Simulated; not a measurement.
These are results of DFT PBE, scalar-relativistic, plane waves, PAW, not measurements. All cells share a 420 eV cutoff and Γ-centred k meshes spaced at most about 0.3 Å⁻¹ (about 0.25 or finer for metals, 2π included). Spin is collinear in cells that carry moments; the others ran without spin or lost their moments.

These are static total energies at zero pressure.

Problem. Which of these relaxed structures of PdRhF3 is the lowest in energy?
1. (no moments) Space group P6/mmm (No. 191), hexagonal, a = 4.469 Å, c = 8.010 Å. Around Pd lie 2 F at 2.03 Å, 3 Pd at 2.58 Å and 3 F at 2.58 Å; Rh is surrounded by 2 F at 1.98 Å, 3 Rh at 2.58 Å and 3 F at 2.58 Å; F on a site of symmetry 3m has 1 Rh at 1.98 Å and 1 Pd at 2.03 Å; F on a site of symmetry 6/mmm has 6 Pd at 2.58 Å; 1 more site not described.
2. (parallel moments up to 0.6 μB) Space group Pm-3m (No. 221), cubic, a = 4.156 Å. Pd has 12 F at 2.94 Å (long contacts); around Rh lie 6 F at 2.08 Å; F is surrounded by 2 Rh at 2.08 Å, 4 Pd at 2.94 Å and 8 F at 2.94 Å.
3. (parallel moments up to 0.5 μB) Space group P4/mmm (No. 123), tetragonal, a = 3.856 Å, c = 5.268 Å. Pd is surrounded by 2 Rh at 2.63 Å and 4 F at 2.73 Å; Rh is surrounded by 4 F at 1.93 Å and 2 Pd at 2.63 Å; F on a site of symmetry 4/mmm is surrounded by 4 Pd at 2.73 Å; around F on a site of symmetry mmm lie 2 Rh at 1.93 Å.
4. (parallel moments up to 1.1 μB) Space group P6/mmm (No. 191), hexagonal, a = 4.495 Å, c = 8.049 Å. Around Pd lie 2 F at 2.05 Å, 3 Pd at 2.60 Å and 3 F at 2.60 Å; Rh is surrounded by 2 F at 1.97 Å, 3 Rh at 2.60 Å and 3 F at 2.60 Å; F on a site of symmetry 3m is surrounded by 1 Rh at 1.97 Å and 1 Pd at 2.05 Å; around F on a site of symmetry 6/mmm lie 6 Pd at 2.60 Å; 1 more site not described.

Solution. 4. The next of these, cell 1, lies 22 meV/atom higher. Forms: cell 4 P6/mmm; cell 1 P6/mmm; cell 3 P4/mmm; cell 2 cubic perovskite type, Pm-3m. Counting F atoms around Pd and Rh (those within 1.25 times the shortest such distance or 1.15 times the sum of covalent radii; a plus sign parts nearer from farther groups; the shortest distance is added where it is long for a bond): cell 4 has Pd 2, Rh 2; cell 1 has Pd 2, Rh 2; cell 3 has Pd 4+8 from 2.7 Å, Rh 4; cell 2 has Pd 12 from 2.9 Å, Rh 6. All come from invented guesses.

The k mesh leaves some 4 meV/atom of noise in the energy of each metallic cell. Another magnetic order may lie lower. Cells relaxed within their symmetry can be saddle points. Some types were kept out of the candidates beforehand, so the set may lack a known form.
